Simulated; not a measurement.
All numbers below come from DFT PBE, scalar-relativistic, plane waves, PAW, and for the lanthanide a 4f-in-core norm-conserving potential. All cells share a 690 eV cutoff and Γ-centred k meshes spaced at most about 0.3 Å⁻¹ (about 0.25 or finer for metals, 2π included). No spin polarisation.

Each guess is relaxed in cell and atoms at zero pressure, on a coarse mesh first where it starts far from rest and then on a converged one. The steps can't lower the symmetry of the start, but it can rise. Energies are static (0 K, no zero-point motion).

Two unrelaxed guesses for HoAl3Br:

A.

```
Ho Al Br
1.0
     2.59836    1.50016    4.32276
    -2.59836    1.50016    4.32276
     0.00000   -3.00033    4.32276
Ho Al Br
1 3 1
Direct
  0.50000 0.50000 0.50000
  0.00000 0.00000 0.50000
  0.50000 0.00000 0.00000
  0.00000 0.50000 0.00000
  0.00000 0.00000 0.00000
```

B.

```
Ho Al Br
1.0
     4.92195    0.00000    0.00000
     0.00000    4.92195    0.00000
     0.00000    0.00000    4.92195
Ho Al Br
1 3 1
Direct
  0.50000 0.50000 0.50000
  0.00000 0.50000 0.50000
  0.50000 0.00000 0.50000
  0.50000 0.50000 0.00000
  0.00000 0.00000 0.00000
```

Question: Which guess leads to the lower structure, and by how much?

Answer: A ends lower, by 0.82 eV/atom. A: R-3m at 20.2 Å³/atom → R-3m at 30.7 Å³/atom; B: Pm-3m at 23.8 Å³/atom → Pm-3m at 39.0 Å³/atom. The shortest distance is 2.96 Å (Ho–Al and Al–Al) in the end of A and 2.90 Å (Ho–Al) in the end of B. End of A. Conventional cell: a = 5.921 Å, c = 15.146 Å. Ho has 6 Al at 2.96 Å; Al has 2 Ho at 2.96 Å, 4 Al at 2.96 Å and 2 Br at 3.05 Å; Br is surrounded by 6 Al at 3.05 Å. End of B. Conventional cell: a = 5.799 Å. Around Ho lie 6 Al at 2.90 Å; Al is surrounded by 2 Ho at 2.90 Å, 4 Br at 4.10 Å and 8 Al at 4.10 Å; Br is surrounded by 12 Al at 4.10 Å (long against the sum of covalent radii).

Ends held by symmetry can be saddle points. Neither end is the lowest form computed: that has space group P4mm (No. 99) and lies 0.43 eV/atom below the better end. Even the lowest of the cells shown lies +0.15 eV/atom against the elements. Some structure types and database cells were kept out of the candidates from the start, so a known form may be missing.

The lanthanide is trivalent by construction, without f bands, f moments or other valences. The reference runs of the other elements, and any phases without the lanthanide, used 420 eV, which shifts energies against them by under 10 meV/atom. The lanthanide's reference is the lowest of its hcp, dhcp and fcc cells.
